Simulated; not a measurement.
## Calculated Cl-35 nuclear quadrupole resonance for SnH8N2Cl6

Cell: an entry of the Crystallography Open Database (COD) whose atoms were relaxed with PBE, the cell held.

```cif
data_SnH8N2Cl6
_symmetry_space_group_name_H-M 'Fm-3m'
_symmetry_Int_Tables_number 225
_cell_length_a 10.0640
_cell_length_b 10.0640
_cell_length_c 10.0640
_cell_angle_alpha 90.000
_cell_angle_beta 90.000
_cell_angle_gamma 90.000
loop_
_atom_site_label
_atom_site_type_symbol
_atom_site_symmetry_multiplicity
_atom_site_Wyckoff_symbol
_atom_site_fract_x
_atom_site_fract_y
_atom_site_fract_z
Sn Sn 4 a 0.0000 0.0000 0.0000
H H 32 f 0.3092 0.3092 0.3092
N N 8 c 0.2500 0.2500 0.2500
Cl Cl 24 e 0.5000 0.2449 0.5000
```

One atom of each set is listed; the run and its k-mesh use a cell of 17 atoms with edges of 7.12, 7.12, 7.12 Å.

The numbers come from a DFT calculation (r2SCAN, plane waves and PAW, scalar-relativistic, 500 eV cutoff, Γ-centred 5×5×5 k-points, Fermi–Dirac smearing 0.02 eV).

Cl-35: I = 3/2, Q = -81.12 mb (year-2017 value). Static lattice, zero field.

**Question.** Predict the zero-field Cl-35 lines of each site.

**Answer.** For I = 3/2 there is one line, ν = (|C_Q|/2)(1 + η²/3)^½.

| site | atoms | V_zz (10²¹ V/m²) | C_Q (MHz) | η | line frequencies (MHz) |
| --- | --- | --- | --- | --- | --- |
| Cl | 6 | 16.43 | -32.2 | 0.00 | 16.1 |

**Question.** And for ³⁷Cl (I = 3/2, Q = -63.93 mb) on Cl?

**Answer.** C_Q scales with Q to -25.4 MHz, with lines at 12.7 MHz.

An axis of threefold or higher order runs through Cl, so V_zz lies along it and η is zero.

The largest force is 0.3 eV/Å, so the atoms aren't at the calculated equilibrium and relaxing them would move these values. Without spin–orbit coupling (the program notes it for Sn) the gradients can shift by some per cent, and by up to a factor of two, as the program warns.

Timing: the run behind this (17 atoms in its input) took 12 s of wall time on one thread of AMD EPYC 9R45 (Zen 5). Launch command: `dft run input.yaml --threads 1 --pin off --max-ram 2560MiB --backend cpu --events-out ev --progress --plain --runs-dir out`. The host was shared, so the time is rough. The program was a development build.
